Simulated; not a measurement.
Geometry optimisation: input, command and trajectory.

```yaml
crystal:
  lattice:
    - [5.0166715149, 0.0, 0.0]
    - [-2.5083357575, 4.3445649744, 0.0]
    - [0.0, 0.0, 4.0475417905]
  atoms:
    - { symbol: Mn, position: [0.5, 0.0, 0.0], spin: 2.26 }
    - { symbol: Mn, position: [0.5, 0.5, 0.0], spin: 2.26 }
    - { symbol: Mn, position: [0.0, 0.5, 0.0], spin: 2.26 }
    - { symbol: Pt, position: [0.0, 0.0, 0.0], spin: 0.25 }
    - { symbol: Pt, position: [0.3333333333, 0.6666666667, 0.5], spin: 0.31 }
    - { symbol: Pt, position: [0.6666666667, 0.3333333333, 0.5], spin: 0.31 }
basis:
  ecutwfc: 420
kpoints:
  mp_grid: { grid: [6, 6, 4] }
hamiltonian:
  xc: pbe
scf:
  occupations: { method: gaussian, width: 0.1 }
  lower_state_search: "off"
output:
  forces: true
  stress: true
  eigenvalues: true
  populations: true
magnetization:
  spin_polarized: true
relax:
  adjacent_minimum: "off"
  f_tol: 0.04
  max_steps: 70
  cell: { stress_tol: 0.4 }
```

```bash
dft run input.yaml --threads 1 --pin off --max-ram 2560MiB --backend cpu --events-out ev --progress --plain --runs-dir out
```

Level of theory: DFT PBE, scalar-relativistic, plane waves, PAW.

Of 8 frames 8 are shown, positions in Å and forces in eV/Å; the SCF threshold varies from step to step. Steps run on the plane waves of an earlier cell, with a Pulay correction in the pressure. The basis is chosen afresh for the last frame, the zero of the energies, and at times for earlier ones too; energy and pressure step there, also at an unchanged geometry. The mark taken_back stands on steps that the optimiser undid.

```xyz
6
Lattice="5.0167 0.0000 0.0000 -2.5083 4.3446 0.0000 0.0000 0.0000 4.0475" Properties=species:S:1:pos:R:3:forces:R:3 pbc="T T T" step=1 free_energy_over_end_meV_per_atom=91.89 pressure_GPa=17.22
Mn    2.5083    0.0000    0.0000    0.0000    0.0000    0.0000
Mn    1.2542    2.1723    0.0000    0.0000    0.0000    0.0000
Mn   -1.2542    2.1723    0.0000    0.0000    0.0000    0.0000
Pt    0.0000    0.0000    0.0000    0.0000    0.0000    0.0000
Pt    0.0000    2.8964    2.0238    0.0000    0.0000    0.0000
Pt    2.5083    1.4482    2.0238    0.0000    0.0000    0.0000
6
Lattice="5.1126 0.0000 0.0000 -2.5563 4.4276 0.0000 0.0000 0.0000 4.2486" Properties=species:S:1:pos:R:3:forces:R:3 pbc="T T T" step=2 free_energy_over_end_meV_per_atom=14.66 pressure_GPa=2.48
Mn    2.5563    0.0000    0.0000    0.0000    0.0000    0.0000
Mn    1.2781    2.2138    0.0000    0.0000    0.0000    0.0000
Mn   -1.2781    2.2138    0.0000    0.0000    0.0000    0.0000
Pt    0.0000    0.0000    0.0000    0.0000    0.0000    0.0000
Pt    0.0000    2.9517    2.1243    0.0000    0.0000    0.0000
Pt    2.5563    1.4759    2.1243    0.0000    0.0000    0.0000
6
Lattice="5.1485 0.0000 0.0000 -2.5743 4.4588 0.0000 0.0000 0.0000 4.2589" Properties=species:S:1:pos:R:3:forces:R:3 pbc="T T T" step=3 free_energy_over_end_meV_per_atom=10.22 pressure_GPa=2.92
Mn    2.5743    0.0000    0.0000    0.0000    0.0000    0.0000
Mn    1.2871    2.2294    0.0000    0.0000    0.0000    0.0000
Mn   -1.2871    2.2294    0.0000    0.0000    0.0000    0.0000
Pt    0.0000    0.0000    0.0000    0.0000    0.0000    0.0000
Pt    0.0000    2.9725    2.1294    0.0000    0.0000    0.0000
Pt    2.5743    1.4863    2.1294    0.0000    0.0000    0.0000
6
Lattice="5.3318 0.0000 0.0000 -2.6659 4.6174 0.0000 0.0000 0.0000 4.3163" Properties=species:S:1:pos:R:3:forces:R:3 pbc="T T T" step=4 free_energy_over_end_meV_per_atom=12.82 pressure_GPa=-4.57 taken_back
Mn    2.6659    0.0000    0.0000    0.0000    0.0000    0.0000
Mn    1.3329    2.3087    0.0000    0.0000    0.0000    0.0000
Mn   -1.3329    2.3087    0.0000    0.0000    0.0000    0.0000
Pt    0.0000    0.0000    0.0000    0.0000    0.0000    0.0000
Pt    0.0000    3.0783    2.1581    0.0000    0.0000    0.0000
Pt    2.6659    1.5391    2.1581    0.0000    0.0000    0.0000
6
Lattice="5.2401 0.0000 0.0000 -2.6201 4.5381 0.0000 0.0000 0.0000 4.2417" Properties=species:S:1:pos:R:3:forces:R:3 pbc="T T T" step=5 free_energy_over_end_meV_per_atom=1.50 pressure_GPa=0.88
Mn    2.6201    0.0000    0.0000    0.0000    0.0000    0.0000
Mn    1.3100    2.2690    0.0000    0.0000    0.0000    0.0000
Mn   -1.3100    2.2690    0.0000    0.0000    0.0000    0.0000
Pt    0.0000    0.0000    0.0000    0.0000    0.0000    0.0000
Pt    0.0000    3.0254    2.1208    0.0000    0.0000    0.0000
Pt    2.6201    1.5127    2.1208    0.0000    0.0000    0.0000
6
Lattice="5.2730 0.0000 0.0000 -2.6365 4.5666 0.0000 0.0000 0.0000 4.2409" Properties=species:S:1:pos:R:3:forces:R:3 pbc="T T T" step=6 free_energy_over_end_meV_per_atom=1.21 pressure_GPa=-0.33
Mn    2.6365    0.0000    0.0000    0.0000    0.0000    0.0000
Mn    1.3182    2.2833    0.0000    0.0000    0.0000    0.0000
Mn   -1.3182    2.2833    0.0000    0.0000    0.0000    0.0000
Pt    0.0000    0.0000    0.0000    0.0000    0.0000    0.0000
Pt    0.0000    3.0444    2.1204    0.0000    0.0000    0.0000
Pt    2.6365    1.5222    2.1204    0.0000    0.0000    0.0000
6
Lattice="5.2633 0.0000 0.0000 -2.6316 4.5581 0.0000 0.0000 0.0000 4.2413" Properties=species:S:1:pos:R:3:forces:R:3 pbc="T T T" step=7 free_energy_over_end_meV_per_atom=1.11 pressure_GPa=0.02
Mn    2.6316    0.0000    0.0000    0.0000    0.0000    0.0000
Mn    1.3158    2.2791    0.0000    0.0000    0.0000    0.0000
Mn   -1.3158    2.2791    0.0000    0.0000    0.0000    0.0000
Pt    0.0000    0.0000    0.0000    0.0000    0.0000    0.0000
Pt    0.0000    3.0388    2.1206    0.0000    0.0000    0.0000
Pt    2.6316    1.5194    2.1206    0.0000    0.0000    0.0000
6
Lattice="5.2633 0.0000 0.0000 -2.6316 4.5581 0.0000 0.0000 0.0000 4.2413" Properties=species:S:1:pos:R:3:forces:R:3 pbc="T T T" step=8 free_energy_over_end_meV_per_atom=0.00 pressure_GPa=0.09
Mn    2.6316    0.0000    0.0000    0.0000    0.0000    0.0000
Mn    1.3158    2.2791    0.0000    0.0000    0.0000    0.0000
Mn   -1.3158    2.2791    0.0000    0.0000    0.0000    0.0000
Pt    0.0000    0.0000    0.0000    0.0000    0.0000    0.0000
Pt    0.0000    3.0388    2.1206    0.0000    0.0000    0.0000
Pt    2.6316    1.5194    2.1206    0.0000    0.0000    0.0000
```

The start puts this composition into another compound's structure type, which needn't suit it. At the end the space group is P6/mmm (tolerance 0.05 Å).

It took 6 min on 1 thread of AMD EPYC (Zen 3) (shared host), peak memory 0.56 GiB.

The k mesh is coarse. Spin-orbit coupling is left out, which matters for the bands of heavy elements. Only parallel moments were tried here.